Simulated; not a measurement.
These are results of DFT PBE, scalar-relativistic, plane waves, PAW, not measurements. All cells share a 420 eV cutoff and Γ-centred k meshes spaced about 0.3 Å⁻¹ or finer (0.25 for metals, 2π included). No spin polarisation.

A search over trial structures of La3YO2 gave this relaxed cell.

```xyz
6
Lattice="3.9106 2.2578 3.1050 -3.9106 2.2578 3.1050 0.0000 -4.5155 3.1050" Properties=species:S:1:pos:R:3 pbc="T T T"
La    0.0000   -2.2578    1.5525
La    1.9553    1.1289    1.5525
La   -1.9553    1.1289    1.5525
Y     0.0000    0.0000    4.6575
O     0.0000    0.0000    6.8894
O     0.0000    0.0000    2.4257
```

**Question.** Does it survive phonon and random-displacement tests?

**Answer.** As far as tested, yes. The phonons at Γ show no imaginary mode. (Phonon run: 6×6×6 k mesh, Gaussian smearing of 0.10 eV.) After random moves of the atoms it relaxes back. Other q points weren't tested. The optical modes at Γ run from 83 to 382 cm⁻¹. Around La lie 2 O at 2.42 Å, 4 Y at 3.84–3.91 Å and 8 La at 3.84–3.91 Å; around Y lie 2 O at 2.23 Å and 12 La at 3.84–3.91 Å; around O lie 1 Y at 2.23 Å and 3 La at 2.42 Å.

Phonons of metals hang on the k mesh and the smearing.

Wall-clock times, where recorded: PBE cell relaxation (6 atoms), 18 s on one thread; PBE phonon run, 56 s on 3 threads. They ran on AMD EPYC 9R45 (Zen 5). Each time covers all that its run computed. The hosts were shared, and the program was a development build.
